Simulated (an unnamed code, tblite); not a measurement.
# GeSe with GFN1-xTB from a Python script

These are simulated results from tblite 0.8.0, not measurements. The cell was built from a prototype and was relaxed with r2SCAN in plane waves (unnamed code). Not every such cell is a known phase. All runs are without spin polarisation.

It is hexagonal, P6_3mc (No. 186); conventional cell a = 4.759 Å, c = 5.831 Å, 28.59 Å³ an atom. Around Ge lie 4 Se at 2.56–2.77 Å; around Se lie 4 Ge at 2.56–2.77 Å.

tblite solves periodic systems at the zone centre alone, so the script builds a cluster of 2×2×2 conventional cells (32 atoms), which folds in a coarse mesh of k points.

Input script:

```python
import json
from ase import Atoms
from ase.build import make_supercell
from ase.units import Bohr, GPa, Hartree
from tblite.interface import Calculator

atoms = Atoms(['Ge', 'Ge', 'Se', 'Se'],
              cell=[[4.759086, -0.0, -0.0], [-2.379543, 4.121489, 0.0], [-0.0, -0.0, 5.830677]],
              scaled_positions=[[0.333333, 0.666667, -0.031797], [0.666667, 0.333333, 0.468203], [0.333333, 0.666667, 0.406797], [0.666667, 0.333333, 0.906797]],
              pbc=True)
cluster = make_supercell(atoms, [[2, 0, 0], [0, 2, 0], [0, 0, 2]])
calc = Calculator('GFN1-xTB', cluster.numbers, cluster.positions / Bohr, lattice=cluster.cell[:] / Bohr, periodic=cluster.pbc)
calc.set('temperature', 0.02 / Hartree)
calc.set('max-iter', 150)
res = calc.singlepoint()
levels = res.get('orbital-energies') * Hartree
nv = round(res.get('orbital-occupations').sum() / 2)
cells = len(cluster) // len(atoms)
out = {'energy_per_cell': res.get('energy') * Hartree / cells, 'homo': levels[nv - 1], 'lumo': levels[nv],
       'stress': (-res.get('virial') * Hartree / cluster.get_volume() / GPa).tolist(), 'charges': res.get('charges')[:len(atoms)].tolist(), 'electrons': 2 * nv / cells}
json.dump(out, open('results.json', 'w'))
for key, value in out.items():
    print(key, value)
```

Command: `python run.py`.

What it printed:

```
------------------------------------------------------------
  cycle        total energy    energy error   density error
------------------------------------------------------------
      1     -81.03987821450  -8.0834066E+01   1.5599268E-01
      2     -80.75289912317   2.8697909E-01   2.2000315E-01
      3     -81.16589329060  -4.1299417E-01   5.4704037E-02
      4     -81.17040355476  -4.5102642E-03   1.0588425E-02
      5     -81.17165886277  -1.2553080E-03   1.6753965E-03
      6     -81.17168357659  -2.4713828E-05   1.0042201E-04
      7     -81.17168385956  -2.8296338E-07   3.8431122E-05
      8     -81.17168385557   3.9888874E-09   3.7572362E-05
      9     -81.17168387234  -1.6774948E-08   2.6932666E-05
     10     -81.17168388188  -9.5384820E-09   1.2578037E-06
------------------------------------------------------------

energy_per_cell -276.0992530447272
homo -9.017804010740686
lumo -7.700516946311999
stress [[-9.545679518627047, -8.862685790556756e-05, -8.766539102170992e-08], [-8.862685790565155e-05, -9.54578076154751, 5.061357345104291e-08], [-8.766539107698009e-08, 5.061357343786571e-08, -1.54346149490606]]
charges [0.020661931223126734, 0.020664300029939964, -0.02066407183347521, -0.02065893429038175]
electrons 20.0
```

The cycle table is in hartree for the whole cluster, and the lines after it are in eV (the energy for one cell). The printed stress is in GPa and positive in compression, and the pressure is its mean diagonal.

GFN1-xTB gives a gap of 1.32 eV. On the same cell, plane-wave PBE (unnamed code, 6×6×4 k points and the special points) gives a gap of 0.83 eV and r2SCAN a gap of 0.91 eV; on shared hosts these took about 9.5 and 25 core-seconds on the 4-atom cell. Semilocal gaps usually lie below measured ones. xTB was fitted to molecules, so gaps, charges and pressures of solids can be far off, and the gap also depends on the size of the cluster.

The same script was run on cells scaled at fixed shape and fractional coordinates:

```
volume (Å³/atom)  energy (meV/atom)  pressure (GPa, positive in compression)  gap (eV)
           25.16              -83.0                                    -0.61      1.15
           26.88              -56.7                                    -3.95      1.25
           28.59                0.0                                    -6.88      1.32
           30.31               90.1                                    -9.65      1.36
           32.02              200.6                                   -10.74      1.38
```

The minimum lies beyond the smallest of these volumes.

xTB was fitted mostly to molecules, and a small cluster samples few k points, so gaps, pressures and kinks along a curve can be far from a solid's.

Spin-orbit coupling is left out.
